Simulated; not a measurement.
**BiIO (001): surface energy and levels**

Program: an electronic-structure code. Level of theory: DFT PBEsol, scalar-relativistic, plane waves, PAW. These are calculated values, not measurements.

### Step 1. The structure to begin with

Symmetry: P4/nmm, No. 129, tetragonal system. The conventional cell has a = 3.985 Å, b = 3.985 Å, c = 9.129 Å, α = 90.00°, β = 90.00°, γ = 90.00°. Bi (site symmetry 4mm) has 4 O at 2.33 Å and 4 I at 3.36 Å as nearest neighbours. I (site symmetry 4mm) has 4 Bi at 3.36 Å as nearest neighbours. O (site symmetry -4m2) is surrounded by 4 Bi at 2.33 Å.

Structure file:

```cif
data_structure
_symmetry_space_group_name_H-M 'P 1'
_symmetry_Int_Tables_number 1
_cell_length_a 3.9850
_cell_length_b 3.9850
_cell_length_c 9.1290
_cell_angle_alpha 90.000
_cell_angle_beta 90.000
_cell_angle_gamma 90.000
_cell_volume 144.97
loop_
_atom_site_label
_atom_site_type_symbol
_atom_site_fract_x
_atom_site_fract_y
_atom_site_fract_z
_atom_site_occupancy
Bi1 Bi 0.00000 0.50000 0.13200 1
Bi2 Bi 0.50000 0.00000 0.86800 1
I1 I 0.00000 0.50000 0.66800 1
I2 I 0.50000 0.00000 0.33200 1
O1 O 0.00000 0.00000 0.00000 1
O2 O 0.50000 0.50000 0.00000 1
```

Source of the structure: the Crystallography Open Database.

(A quick probe on a coarse mesh, which set the mesh and smearing, is not shown.)

### Step 3. Full relaxation

input.yaml

```yaml
crystal:
  lattice:
    - [3.985, 0.0, 0.0]
    - [0.0, 3.985, 0.0]
    - [0.0, 0.0, 9.129]
  atoms:
    - { symbol: Bi, position: [0.0, 0.5, 0.132] }
    - { symbol: Bi, position: [0.5, 0.0, 0.868] }
    - { symbol: I, position: [0.0, 0.5, 0.668] }
    - { symbol: I, position: [0.5, 0.0, 0.332] }
    - { symbol: O, position: [0.0, 0.0, 0.0] }
    - { symbol: O, position: [0.5, 0.5, 0.0] }
basis:
  ecutwfc: 420
kpoints:
  mp_grid: { grid: [8, 8, 4] }
hamiltonian:
  xc: pbesol
scf:
  occupations: { method: gaussian, width: 0.02 }
output:
  forces: true
  stress: true
  eigenvalues: true
relax:
  adjacent_minimum: "off"
  f_tol: 0.005
  max_steps: 80
  cell: { stress_tol: 0.05 }
```

**Question.** How long does this run take on 1 thread of an Arm CPU, shared host, and how much memory does it need?

About 3.1 min, with a peak of 0.52 GiB.
